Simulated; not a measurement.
# HF on a two-dimensional sheet of Si of the honeycomb type: a line through an energy map

Aim: follow the energy of HF on a two-dimensional sheet of Si of the honeycomb type (8 atoms of substrate and one adsorbate in a 2 × 2 cell) along one coordinate, height of the HF axis above the plane of Si1, with the other held at distance F9-H10 = 0.830 Å.

Computed with an electronic-structure code (DFT PBE+D3(BJ), scalar-relativistic, plane waves, PAW, unless a step's input says otherwise).

6 further runs of the same task are left out: 1 that didn't finish, 5 set aside as unsound or not needed.

## (1) Starting point

Symmetry: P1, No. 1, triclinic system. The conventional cell has a = 7.695 Å, b = 7.695 Å, c = 18.471 Å, α = 90.00°, β = 90.00°, γ = 120.00°. Si (site symmetry 1) has 1 F at 2.04 Å and 3 Si at 2.27 Å as nearest neighbours. Around Si (site symmetry 1) lie 3 Si at 2.27 Å. Si (site symmetry 1) is surrounded by 1 H at 2.04 Å and 3 Si at 2.27 Å. Si (site symmetry 1) is surrounded by 3 Si at 2.27 Å and 1 F at 2.40 Å and 1 H at 2.40 Å. Si (site symmetry 1) is surrounded by 3 Si at 2.27 Å and 1 F at 2.59 Å and 1 H at 2.59 Å. Si (site symmetry 1) has 1 F at 2.26 Å and 3 Si at 2.27 Å as nearest neighbours. Si (site symmetry 1) is surrounded by 1 H at 2.26 Å and 3 Si at 2.27 Å. Only part of the 10 independent sites is listed.

As a file:

```
Si F H
1.0
     7.69505    0.00000    0.00000
    -3.84753    6.66411    0.00000
     0.00000    0.00000   18.47080
Si F H
8 1 1
Direct
  0.16667 0.33333 0.24205
  0.16667 0.83333 0.24205
  0.66667 0.33333 0.24205
  0.66667 0.83333 0.24205
  0.33333 0.16667 0.21656
  0.33333 0.66667 0.21656
  0.83333 0.16667 0.21656
  0.83333 0.66667 0.21656
  0.44607 0.50000 0.28536
  0.55393 0.50000 0.28536
```

This is the geometry of the first run shown, built on a cell relaxed beforehand with the same method.

## (2) Plan of the line

Atoms count from 1 in the order of the input.

HF lies flat over one site of a rigid substrate while its bond length and height are varied.

First coordinate, distance F9-H10: 8 values from 0.830 to 2.830 Å. Second coordinate, height of the HF axis above the plane of Si1: 8 values from 0.80 to 3.60 Å.

Nothing else is relaxed. Points are written as (first, second).

## (3) Point (0.830 Å, 0.80 Å)

The cell repeats along c, and a dipole correction in the vacuum removes the field between the copies.

input.yaml reads:

```yaml
crystal:
  lattice:
    - [7.6950509495, 0.0, 0.0]
    - [-3.8475254748, 6.6641096057, 0.0]
    - [0.0, 0.0, 18.4707979143]
  atoms:
    - { symbol: Si, position: [0.1666666667, 0.3333333333, 0.2420468209] }
    - { symbol: Si, position: [0.1666666667, 0.8333333333, 0.2420468209] }
    - { symbol: Si, position: [0.6666666667, 0.3333333333, 0.2420468209] }
    - { symbol: Si, position: [0.6666666667, 0.8333333333, 0.2420468209] }
    - { symbol: Si, position: [0.3333333333, 0.1666666667, 0.2165580512] }
    - { symbol: Si, position: [0.3333333333, 0.6666666667, 0.2165580512] }
    - { symbol: Si, position: [0.8333333333, 0.1666666667, 0.2165580512] }
    - { symbol: Si, position: [0.8333333333, 0.6666666667, 0.2165580512] }
    - { symbol: F, position: [0.446069233, 0.5, 0.2853584311] }
    - { symbol: H, position: [0.553930767, 0.5, 0.2853584311] }
basis:
  ecutwfc: 420
kpoints:
  mp_grid: { grid: [6, 6, 1] }
hamiltonian:
  xc: pbe
  pseudopotentials: { kind: paw, paw: { folder: soft_1 } }
  dispersion: d3bj
scf:
  occupations: { method: gaussian, width: 0.1 }
output:
  forces: true
  eigenvalues: true
efield:
  axis: 3
  dipole_correction: true
  ramp_width: 0.04
```

The run is started by

```console
dft run input.yaml --threads 1 --pin off --max-ram 3072MiB --backend cpu --events-out ev --progress --plain --runs-dir out
```

Log, shortened:

```text
Warning: RAYON_NUM_THREADS=1 ignored (pool sized by the plan → 1); use --threads N
[...]
Pseudopotentials: kind: paw
Pseudopotential: Si, paw, valence charge 4, recommended cutoff 420 eV (normal), <dir>
Pseudopotential: F, paw, valence charge 7, recommended cutoff 420 eV (normal), <dir>
Pseudopotential: H, paw, valence charge 1, recommended cutoff 420 eV (normal), <dir>
Functional definition: PBE
[...]
Crystal: 10 atoms, lattice volume = 947.195 Å³
Basis set: ecut = 420 eV, 18439 PW (Γ), exchange–correlation on 108×108×250 points (8 copies of the dense FFT grid, shifted against one another)
Bands: 30, of which v1, the nominal top of the filled ones, is band 20 counted from 1 (19 counted from 0)
Symmetry: 1 space group operations
Space group: P1 (ITA 1), of the structure as read, at distance tolerance 9.8e-5 Å
k-points: 20 of 36 (time reversal used)
[...]
SCF iter   1: F=—  HF=-5905.458428 eV  |F-HF|=—  |Δ(HF+E_count)|=         —  Δρ=2.53e-2  dr2=5.62e0  ethr=3.10e-3  p=-0.000 e·Å  D=-2.37e-7 V/Å  ΔV_dip=0.00 eV  dr2_dipole=5.02e-3  V_vac-E_F(+/−)=5.77/5.77 eV  ⟨swp⟩=15.0  Hψ=5136  notcnv=0
[...]
SCF iter   9: F=-5903.719233 eV  HF=-5903.719233 eV  |F-HF|=1.08e-8  |Δ(HF+E_count)|=   1.45e-7  Δρ=1.34e-6  dr2=4.14e-8  ethr=2.50e-10  p=0.069 e·Å  D=1.31e-2 V/Å  ΔV_dip=-0.24 eV  dr2_dipole=7.69e-10  V_vac-E_F(+/−)=4.27/4.52 eV  ⟨swp⟩=22.2  Hψ=4634  notcnv=0
[...]
SCF converged after 9 iterations
Free energy (F): -5903.719233 eV
[...]
E sigma→0 (E₀):  -5903.716371 eV
Entropy (-TS):   -0.005726 eV (-0.573 meV/atom)
Fermi energy:    -2.413773 eV
Dipole field:    D = 0.013155 V/Å  (p = 0.068859 e·Å, saw-weighted, corrected)
Work function:   Φ+ = 4.2729 eV   Φ− = 4.5159 eV
Levels:          The Fermi level and band energies are counted from a zero that moves with the ramp; work functions are not
[...]
--- Forces (eV/Å), atoms counted from 1 ---
  atom   1  Si    -1.66926818    -1.17363272    -1.05031120
  atom   2  Si     0.14591286     0.06687567    -0.31386214
  atom   3  Si     1.01324018    -0.73031087    -0.34137040
  atom   4  Si    -0.06436075     1.58688847    -0.53338986
  atom   5  Si    -0.10835973    -1.06266504    -0.44609798
  atom   6  Si    -1.58000021     0.97255325    -0.98836712
  atom   7  Si     0.14815987    -0.02125053    -0.22699527
  atom   8  Si     0.43011565     0.34484520    -0.35020571
[...]
--- Band table (eV; the first three rows and the last of 20) ---
[...]
```

Wall time 1.8 min (1 thread of Arm Neoverse N1, shared host); peak memory 0.94 GiB.

From the log: work function 4.27 eV (top face), 4.52 eV (bottom face); gap on the mesh 0.06 eV, too small against the smearing to count; dipole along +c 0.069 e·Å per cell.

## (4) Point (0.830 Å, 1.12 Å)

Edit input.yaml of step 3 so:

```diff
@@ -14,4 +14,4 @@
     - { symbol: Si, position: [0.8333333333, 0.6666666667, 0.2165580512] }
-    - { symbol: F, position: [0.446069233, 0.5, 0.2853584311] }
-    - { symbol: H, position: [0.553930767, 0.5, 0.2853584311] }
+    - { symbol: F, position: [0.446069233, 0.5, 0.3026830752] }
+    - { symbol: H, position: [0.553930767, 0.5, 0.3026830752] }
 basis:
```

The run is started by

```console
dft run input.yaml --threads 1 --pin off --max-ram 3072MiB --backend cpu --events-out ev --progress --plain --runs-dir out
```

Log, shortened:

```text
Warning: RAYON_NUM_THREADS=1 ignored (pool sized by the plan → 1); use --threads N
[...]
[... 5 set-up lines as earlier in the session ...]
[...]
Crystal: 10 atoms, lattice volume = 947.195 Å³
Basis set: ecut = 420 eV, 18439 PW (Γ), exchange–correlation on 108×108×250 points (8 copies of the dense FFT grid, shifted against one another)
Bands: 30, of which v1, the nominal top of the filled ones, is band 20 counted from 1 (19 counted from 0)
[... 2 set-up lines as earlier in the session ...]
k-points: 20 of 36 (time reversal used)
[...]
SCF converged after 9 iterations
Free energy (F): -5904.933077 eV
[...]
E sigma→0 (E₀):  -5904.930013 eV
Entropy (-TS):   -0.006129 eV (-0.613 meV/atom)
Fermi energy:    -2.414807 eV
Dipole field:    D = 0.014178 V/Å  (p = 0.074213 e·Å, saw-weighted, corrected)
Work function:   Φ+ = 4.2641 eV   Φ− = 4.5259 eV
Levels:          The Fermi level and band energies are counted from a zero that moves with the ramp; work functions are not
[...]
--- Forces (eV/Å), atoms counted from 1 ---
  atom   1  Si    -1.13468893    -0.79959170    -0.87988354
  atom   2  Si     0.12675917     0.05396989    -0.24212542
  atom   3  Si     0.60531185    -0.41790429    -0.29014573
  atom   4  Si    -0.03819941     0.97684954    -0.43089229
  atom   5  Si    -0.02683699    -0.64079951    -0.33241972
  atom   6  Si    -0.91244449     0.57036136    -0.65446186
  atom   7  Si     0.11500052    -0.03036138    -0.20431356
  atom   8  Si     0.21474642     0.16283643    -0.24622001
[...]
--- Band table (eV; the first three rows and the last of 20) ---
[...]
```

Run time: 1.7 min. Hardware: 1 thread of Arm Neoverse N1, shared host; peak memory 0.94 GiB.

From the log: work function 4.26 eV (top face), 4.53 eV (bottom face); gap on the mesh 0.03 eV, too small against the smearing to count; dipole along +c 0.074 e·Å per cell.

## (5) Grid point (0.830 Å, 1.44 Å)

Edit input.yaml of step 4 so:

```diff
@@ -14,4 +14,4 @@
     - { symbol: Si, position: [0.8333333333, 0.6666666667, 0.2165580512] }
-    - { symbol: F, position: [0.446069233, 0.5, 0.3026830752] }
-    - { symbol: H, position: [0.553930767, 0.5, 0.3026830752] }
+    - { symbol: F, position: [0.446069233, 0.5, 0.3200077193] }
+    - { symbol: H, position: [0.553930767, 0.5, 0.3200077193] }
 basis:
```

The run is started by

```console
dft run input.yaml --threads 1 --pin off --max-ram 3072MiB --backend cpu --events-out ev --progress --plain --runs-dir out
```

Log, shortened:

```text
Warning: RAYON_NUM_THREADS=1 ignored (pool sized by the plan → 1); use --threads N
[...]
[... 5 set-up lines as earlier in the session ...]
[...]
Crystal: 10 atoms, lattice volume = 947.195 Å³
Basis set: ecut = 420 eV, 18439 PW (Γ), exchange–correlation on 108×108×250 points (8 copies of the dense FFT grid, shifted against one another)
Bands: 30, of which v1, the nominal top of the filled ones, is band 20 counted from 1 (19 counted from 0)
[... 2 set-up lines as earlier in the session ...]
k-points: 20 of 36 (time reversal used)
[...]
SCF converged after 9 iterations
Free energy (F): -5905.814717 eV
[...]
E sigma→0 (E₀):  -5905.811627 eV
Entropy (-TS):   -0.006180 eV (-0.618 meV/atom)
Fermi energy:    -2.455103 eV
Dipole field:    D = 0.012967 V/Å  (p = 0.067879 e·Å, saw-weighted, corrected)
Work function:   Φ+ = 4.3164 eV   Φ− = 4.5559 eV
Levels:          The Fermi level and band energies are counted from a zero that moves with the ramp; work functions are not
[...]
--- Forces (eV/Å), atoms counted from 1 ---
  atom   1  Si    -0.69997735    -0.48624427    -0.63610810
  atom   2  Si     0.10669927     0.03842486    -0.15566345
  atom   3  Si     0.31864147    -0.21764653    -0.20125633
  atom   4  Si    -0.03099472     0.54888509    -0.30096823
  atom   5  Si     0.00492533    -0.35994483    -0.21877625
  atom   6  Si    -0.49299690     0.31796363    -0.38569877
  atom   7  Si     0.09520648    -0.03112752    -0.15195948
  atom   8  Si     0.08643272     0.06641012    -0.15217995
[...]
--- Band table (eV; the first three rows and the last of 20) ---
[...]
```

It took 1.7 min on 1 thread of Arm Neoverse N1, shared host; peak memory 0.94 GiB.

From the log: work function 4.32 eV (top face), 4.56 eV (bottom face); gap on the mesh 0.02 eV, too small against the smearing to count; dipole along +c 0.068 e·Å per cell.

## (6) Point (0.830 Å, 1.76 Å)

Edit input.yaml of step 5 so:

```diff
@@ -14,4 +14,4 @@
     - { symbol: Si, position: [0.8333333333, 0.6666666667, 0.2165580512] }
-    - { symbol: F, position: [0.446069233, 0.5, 0.3200077193] }
-    - { symbol: H, position: [0.553930767, 0.5, 0.3200077193] }
+    - { symbol: F, position: [0.446069233, 0.5, 0.3373323634] }
+    - { symbol: H, position: [0.553930767, 0.5, 0.3373323634] }
 basis:
```

The run is started by

```console
dft run input.yaml --threads 1 --pin off --max-ram 3072MiB --backend cpu --events-out ev --progress --plain --runs-dir out
```

Log, shortened:

```text
[...]
SCF converged after 9 iterations
Free energy (F): -5906.356144 eV
[...]
E sigma→0 (E₀):  -5906.353040 eV
Entropy (-TS):   -0.006209 eV (-0.621 meV/atom)
Fermi energy:    -2.506498 eV
Dipole field:    D = 0.010087 V/Å  (p = 0.052799 e·Å, saw-weighted, corrected)
Work function:   Φ+ = 4.3955 eV   Φ− = 4.5819 eV
Levels:          The Fermi level and band energies are counted from a zero that moves with the ramp; work functions are not
[...]
--- Forces (eV/Å), atoms counted from 1 ---
  atom   1  Si    -0.33312615    -0.22248694    -0.34789840
  atom   2  Si     0.08240217     0.02681753    -0.08530915
  atom   3  Si     0.14314698    -0.10340179    -0.11573386
  atom   4  Si    -0.02834851     0.28149193    -0.18379503
  atom   5  Si    -0.00722472    -0.17982380    -0.12573576
  atom   6  Si    -0.25384017     0.15187967    -0.21062046
  atom   7  Si     0.09168570    -0.01851382    -0.09212265
  atom   8  Si     0.02063642     0.02273783    -0.08172164
[...]
--- Band table (eV; the first three rows and the last of 20) ---
[...]
```

Run time: 1.7 min. Hardware: 1 thread of Arm Neoverse N1, shared host; peak memory 0.94 GiB.

This gives work function 4.40 eV (top face), 4.58 eV (bottom face); gap on the mesh 20 meV, too small against the smearing to count; dipole along +c 0.053 e·Å per cell.

## (7) Point (0.830 Å, 2.08 Å)

Edit input.yaml of step 6 so:

```diff
@@ -14,4 +14,4 @@
     - { symbol: Si, position: [0.8333333333, 0.6666666667, 0.2165580512] }
-    - { symbol: F, position: [0.446069233, 0.5, 0.3373323634] }
-    - { symbol: H, position: [0.553930767, 0.5, 0.3373323634] }
+    - { symbol: F, position: [0.446069233, 0.5, 0.3546570075] }
+    - { symbol: H, position: [0.553930767, 0.5, 0.3546570075] }
 basis:
```

The run is started by

```console
dft run input.yaml --threads 1 --pin off --max-ram 3072MiB --backend cpu --events-out ev --progress --plain --runs-dir out
```

Log, shortened:

```text
Warning: RAYON_NUM_THREADS=1 ignored (pool sized by the plan → 1); use --threads N
[...]
[... 5 set-up lines as earlier in the session ...]
[...]
Crystal: 10 atoms, lattice volume = 947.195 Å³
Basis set: ecut = 420 eV, 18439 PW (Γ), exchange–correlation on 108×108×250 points (8 copies of the dense FFT grid, shifted against one another)
Bands: 30, of which v1, the nominal top of the filled ones, is band 20 counted from 1 (19 counted from 0)
[... 2 set-up lines as earlier in the session ...]
k-points: 20 of 36 (time reversal used)
[...]
SCF converged after 9 iterations
Free energy (F): -5906.646558 eV
[...]
E sigma→0 (E₀):  -5906.643439 eV
Entropy (-TS):   -0.006237 eV (-0.624 meV/atom)
Fermi energy:    -2.550158 eV
Dipole field:    D = 0.006626 V/Å  (p = 0.034682 e·Å, saw-weighted, corrected)
Work function:   Φ+ = 4.4721 eV   Φ− = 4.5945 eV
Levels:          The Fermi level and band energies are counted from a zero that moves with the ramp; work functions are not
[...]
--- Forces (eV/Å), atoms counted from 1 ---
  atom   1  Si    -0.15340477    -0.09532409    -0.17703473
  atom   2  Si     0.05975968     0.01805925    -0.04064696
  atom   3  Si     0.05088688    -0.04536845    -0.05321832
  atom   4  Si    -0.02661042     0.12957628    -0.09593549
  atom   5  Si    -0.01491325    -0.08260741    -0.06415033
  atom   6  Si    -0.12257609     0.06440092    -0.10495013
  atom   7  Si     0.07443660    -0.01205911    -0.04862162
  atom   8  Si    -0.00648818     0.00671135    -0.03655927
[...]
--- Band table (eV; the first three rows and the last of 20) ---
[...]
```

Run time: 1.8 min. Hardware: 1 thread of Arm Neoverse N1, shared host; peak memory 0.94 GiB.

This gives work function 4.47 eV (top face), 4.59 eV (bottom face); gap on the mesh 14 meV, too small against the smearing to count; dipole along +c 0.035 e·Å per cell.

## (8) Point (0.830 Å, 2.60 Å)

Edit input.yaml of step 7 so:

```diff
@@ -14,4 +14,4 @@
     - { symbol: Si, position: [0.8333333333, 0.6666666667, 0.2165580512] }
-    - { symbol: F, position: [0.446069233, 0.5, 0.3546570075] }
-    - { symbol: H, position: [0.553930767, 0.5, 0.3546570075] }
+    - { symbol: F, position: [0.446069233, 0.5, 0.3828095541] }
+    - { symbol: H, position: [0.553930767, 0.5, 0.3828095541] }
 basis:
```

The run is started by

```console
dft run input.yaml --threads 1 --pin off --max-ram 3072MiB --backend cpu --events-out ev --progress --plain --runs-dir out
```

Log, shortened:

```text
[...]
SCF converged after 9 iterations
Free energy (F): -5906.817173 eV
[...]
E sigma→0 (E₀):  -5906.814044 eV
Entropy (-TS):   -0.006259 eV (-0.626 meV/atom)
Fermi energy:    -2.592253 eV
Dipole field:    D = 0.002124 V/Å  (p = 0.011117 e·Å, saw-weighted, corrected)
Work function:   Φ+ = 4.5566 eV   Φ− = 4.5959 eV
Levels:          The Fermi level and band energies are counted from a zero that moves with the ramp; work functions are not
[...]
--- Forces (eV/Å), atoms counted from 1 ---
  atom   1  Si    -0.03246075    -0.01312437    -0.03622944
  atom   2  Si     0.03255465     0.00877227    -0.00841833
  atom   3  Si    -0.00188655    -0.01072288    -0.00213725
  atom   4  Si    -0.02089747     0.02580149    -0.01687026
  atom   5  Si    -0.01734540    -0.01895857    -0.01382077
  atom   6  Si    -0.03310425     0.00881346    -0.02456179
  atom   7  Si     0.04461806    -0.00602868    -0.01357431
  atom   8  Si    -0.01331547     0.00222228    -0.00321509
[...]
--- Band table (eV; the first three rows and the last of 20) ---
[...]
```

Wall time 1.7 min (1 thread of Arm Neoverse N1, shared host); peak memory 0.94 GiB.

From the log: work function 4.56 eV (top face), 4.60 eV (bottom face); gap on the mesh 8 meV, too small against the smearing to count; dipole along +c 0.011 e·Å per cell.

## (9) Point (0.830 Å, 3.00 Å)

Edit input.yaml of step 8 so:

```diff
@@ -14,4 +14,4 @@
     - { symbol: Si, position: [0.8333333333, 0.6666666667, 0.2165580512] }
-    - { symbol: F, position: [0.446069233, 0.5, 0.3828095541] }
-    - { symbol: H, position: [0.553930767, 0.5, 0.3828095541] }
+    - { symbol: F, position: [0.446069233, 0.5, 0.4044653593] }
+    - { symbol: H, position: [0.553930767, 0.5, 0.4044653593] }
 basis:
```

The run is started by

```console
dft run input.yaml --threads 1 --pin off --max-ram 3072MiB --backend cpu --events-out ev --progress --plain --runs-dir out
```

Log, shortened:

```text
[...]
SCF converged after 9 iterations
Free energy (F): -5906.833473 eV
[...]
E sigma→0 (E₀):  -5906.830340 eV
Entropy (-TS):   -0.006266 eV (-0.627 meV/atom)
Fermi energy:    -2.605694 eV
Dipole field:    D = 0.000312 V/Å  (p = 0.001633 e·Å, saw-weighted, corrected)
Work function:   Φ+ = 4.5871 eV   Φ− = 4.5929 eV
Levels:          The Fermi level and band energies are counted from a zero that moves with the ramp; work functions are not
[...]
--- Forces (eV/Å), atoms counted from 1 ---
  atom   1  Si    -0.00477531     0.00340715     0.00330117
  atom   2  Si     0.01980939     0.00485121    -0.00053697
  atom   3  Si    -0.00876497    -0.00381384     0.00985715
  atom   4  Si    -0.01532430     0.00264449     0.00614331
  atom   5  Si    -0.01453752    -0.00499201    -0.00043084
  atom   6  Si    -0.01126011    -0.00218434    -0.00356969
  atom   7  Si     0.02834951    -0.00332702    -0.00457391
  atom   8  Si    -0.00940466     0.00280688     0.00347623
[...]
--- Band table (eV; the first three rows and the last of 20) ---
[...]
```

It took 1.8 min on 1 thread of Arm Neoverse N1, shared host; peak memory 0.94 GiB.

Read from this run: work function 4.59 eV; gap on the mesh 4 meV, too small against the smearing to count.

## (10) The run at (0.830 Å, 3.60 Å)

Edit input.yaml of step 9 so:

```diff
@@ -14,4 +14,4 @@
     - { symbol: Si, position: [0.8333333333, 0.6666666667, 0.2165580512] }
-    - { symbol: F, position: [0.446069233, 0.5, 0.4044653593] }
-    - { symbol: H, position: [0.553930767, 0.5, 0.4044653593] }
+    - { symbol: F, position: [0.446069233, 0.5, 0.4369490669] }
+    - { symbol: H, position: [0.553930767, 0.5, 0.4369490669] }
 basis:
```

The run is started by

```console
dft run input.yaml --threads 1 --pin off --max-ram 3072MiB --backend cpu --events-out ev --progress --plain --runs-dir out
```

Log, shortened:

```text
[...]
SCF converged after 9 iterations
Free energy (F): -5906.809563 eV
[...]
E sigma→0 (E₀):  -5906.806429 eV
Entropy (-TS):   -0.006268 eV (-0.627 meV/atom)
Fermi energy:    -2.610566 eV
Dipole field:    D = -0.000523 V/Å  (p = -0.002736 e·Å, saw-weighted, corrected)
Work function:   Φ+ = 4.5999 eV   Φ− = 4.5903 eV
Levels:          The Fermi level and band energies are counted from a zero that moves with the ramp; work functions are not
[...]
--- Forces (eV/Å), atoms counted from 1 ---
  atom   1  Si     0.00329515     0.00583602     0.01543080
  atom   2  Si     0.00958112     0.00204618     0.00250326
  atom   3  Si    -0.00629041    -0.00172579     0.01019641
  atom   4  Si    -0.00863656    -0.00333575     0.01239955
  atom   5  Si    -0.00922424    -0.00033729     0.00320719
  atom   6  Si    -0.00221566    -0.00406620     0.00308565
  atom   7  Si     0.01408924    -0.00129808    -0.00135004
  atom   8  Si    -0.00408076     0.00301235     0.00314982
[...]
--- Band table (eV; the first three rows and the last of 20) ---
[...]
```

Wall time 1.8 min (1 thread of Arm Neoverse N1, shared host); peak memory 0.94 GiB.

From the log: work function 4.60 eV; gap on the mesh 2 meV, too small against the smearing to count.

## (11) What came out

| height of the HF axis above the plane of Si1 (Å) | step | energy (eV) | slope (eV per Å) | band gap on the k-mesh (eV) | dipole moment (e·Å) |
| --- | --- | --- | --- | --- | --- |
| 0.80 | 3 | 3.11 | −4.25 | 0.060 | 0.069 |
| 1.12 | 4 | 1.90 | −3.28 | 0.030 | 0.074 |
| 1.44 | 5 | 1.02 | −2.20 | 0.024 | 0.068 |
| 1.76 | 6 | 0.48 | −1.24 | 0.020 | 0.053 |
| 2.08 | 7 | 0.19 | −0.62 | 0.014 | 0.035 |
| 2.60 | 8 | 0.016 | −0.12 | 0.008 | 0.011 |
| 3.00 | 9 | 0.00 | 0.01 | 0.004 | 0.002 |
| 3.60 | 10 | 0.024 | 0.05 | 0.002 | −0.003 |

Energies count from the lowest point of the line. Slopes come from the forces (and the stress, where the cell changes), not from differences of energies.

The lowest point of the line is at 3.00 Å. The highest point computed, at 0.80 Å, lies 3.11 eV above the lowest. This is one cut through a surface in two coordinates; the map's lowest point lies off it. The runs have no spin polarisation; an open-shell atom or a torn bond's fragment regains its moment more than about 2.3 Å from its partners, so points where that holds lie too high, by up to some tenths of an eV; an intact closed-shell molecule is not affected. The final runs have no spin polarisation, so no magnetic state was tried and one may lie lower.
